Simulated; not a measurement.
input.yaml

```yaml
crystal:
  lattice:
    - [3.2269060027, 0.0, 0.0]
    - [-1.6134530014, 2.794582574, 0.0]
    - [0.0, 0.0, 5.0094253455]
  atoms:
    - { symbol: Sc, position: [0.3333333333, 0.6666666667, 0.25] }
    - { symbol: Sc, position: [0.6666666667, 0.3333333333, 0.75] }
hamiltonian:
  xc: lda
  pseudopotentials:
    kind: paw
    paw:
      Sc: "pseudopotentials/Sc.paw"
basis:
  ecutwfc: 300
  fft_grid_basis: typed
kpoints:
  mp_grid: { grid: [11, 11, 6], shift: [0, 0, 0] }
magnetization:
  spin_polarized: false
scf:
  occupations: { method: fermi_dirac, width: 0.1 }
  lower_state_search: "off"
output:
  stress: true
```

Output

```
Warning: basis.ecutwfc = 300 eV is below the records' recommended 420 eV, and the density's cutoff is lower with it unless basis.ecutrho_ratio is high enough to keep the records' density cutoff: compare with a run at a higher cutoff
Warning: the record states the generating functional pbe (its physics header spells it `PBE`), which answers neither for hamiltonian.xc's functional nor for the lda family's — results may be inconsistent (PPs are generated against a specific XC)
Engine: dft, aarch64-unknown-linux-gnu
Pseudopotentials: kind: paw
Pseudopotential: Sc, paw, valence charge 11, recommended cutoff 420 eV (normal) 
Functional definition: SPW92
  exchange = slater_x
  correlation = pw_c
Crystal: 2 atoms, lattice volume = 45.174 Å³
Basis set: ecut = 300 eV, 537 PW (Γ)
Bands: 15, of which v1, the nominal top of the filled ones, is band 11 counted from 1 (10 counted from 0)
Symmetry: 24 space group operations
Space group: P63/mmc (ITA 194), of the structure as read, at distance tolerance 3.6e-5 Å
k-points: 64 of 726
Non-local potential: Sc, projectors of the file, l = 0: 3, l = 1: 2, l = 2: 3, l = 3: 1
PAW form: soft (Blöchl's): semilocal exchange-correlation on the pseudo side does not see the compensation charge
PAW frozen core: Sc, regenerated for the run's functional, and the local potential with it (the file was generated under x = pbe(κ = 0.804, μ = 0.2195149727645171), c = pbe(β = 0.06672455060314922))
PAW one-centre angular grid: Sc, 590 points (default); XC on 64 Gauss nodes
Initial density: superposition of atomic densities (neutral atoms: chi_scale 0, normalization atom), corrected by the library's trained network
Initial wavefunctions: pseudopotential atomic-orbital guess
Functional: x = slater, c = lda
SCF iter   1: F=—  HF=-4178.015672 eV  |F-HF|=—  |Δ(HF+E_count)|=         —  Δρ=5.30e-3  dr2=6.90e-3  ethr=1.77e-3  ⟨swp⟩=3.1  Hψ=3901  notcnv=0
SCF iter   2: F=—  HF=-4178.013253 eV  |F-HF|=—  |Δ(HF+E_count)|=   2.42e-3  Δρ=2.59e-3  dr2=1.83e-3  ethr=3.14e-5  ⟨swp⟩=2.1  Hψ=2164  notcnv=0
SCF iter   3: F=—  HF=-4178.013163 eV  |F-HF|=—  |Δ(HF+E_count)|=   9.04e-5  Δρ=3.87e-4  dr2=3.43e-5  ethr=8.34e-6  ⟨swp⟩=2.2  Hψ=1647  notcnv=0
SCF iter   4: F=—  HF=-4178.013169 eV  |F-HF|=—  |Δ(HF+E_count)|=   6.18e-6  Δρ=4.12e-5  dr2=4.71e-7  ethr=1.56e-7  ⟨swp⟩=3.0  Hψ=1794  notcnv=0
iter 5 did not close the SCF: its close was put off for the readings that it lacked (scf_convergence_deferred on its scf_iter line)
SCF iter   5: F=-4178.013169 eV  HF=-4178.013169 eV  |F-HF|=2.70e-10  |Δ(HF+E_count)|=   1.34e-7  Δρ=4.64e-6  dr2=6.46e-9  ethr=2.14e-9  ⟨swp⟩=2.9  Hψ=1676  notcnv=0
SCF iter   6: F=-4178.013169 eV  HF=-4178.013169 eV  |F-HF|=6.37e-12  |Δ(HF+E_count)|=  4.86e-10  Δρ=4.01e-7  dr2=2.38e-11  ethr=2.94e-11  ⟨swp⟩=1.4  Hψ=2930  notcnv=0
SCF 1 converged in 6 iterations: F = -4178.013169 eV  dr2 = 2.38e-11
SCF converged after 6 iterations
Free energy (F): -4178.013169 eV
Harris-Foulkes:  -4178.013169 eV  (|F-HF|=6.37e-12)
Internal energy: -4177.897505 eV  (E = F + TS)
E sigma→0 (E₀):  -4177.955337 eV
Entropy (-TS):   -0.115664 eV (-57.832 meV/atom)
Fermi energy:    10.001009 eV
--- Per-component energies (eV) ---
  E_band       = -313.085002
  E_kinetic    = 523.052627
  E_local      = -1621.282993  (includes V_loc(G=0)·N_el)
  E_nonlocal   = 174.709300
  E_hartree    = 551.554297
  E_xc         = -206.405579
  E_vxc        = -257.333307  (∫ρ·V_xc dr)
  E_paw        = -1820.562615  (= ΣΔE_a)
  E_vpaw       = -235.339276  (= ΣTr[D̂ρ^β])
  E_aug_tail   = 0.000092  (compensation charges beyond the density's cutoff)
  E_ewald      = -1779.572479
  E_core_change = 0.609846  (= ΣΔE_core)
  E_smearing   = -0.115664  (= −TS)
  E_closure    = -0.000000  (closes the sum)
  Σ components = -4178.013169   (vs F -4178.013169, Δ=0.00e0)
--- Stress (GPa, compression-positive) ---
        0.006482      -0.000000       0.000000
        0.000000       0.006482       0.000000
        0.000000       0.000000      -0.036578
  P = ⅓ Tr σ = -0.0079 GPa (-0.079 kbar)
```

Command:

```sh
dft run input.yaml --threads 2 --pin off --max-ram 5120MiB --backend cpu --events-out ev --progress --plain --runs-dir out
```

On 2 threads of Arm Neoverse V2 (shared host) this took about 0.67 s of wall time and 1.2 s of CPU time, with 0.29 GiB at the peak.
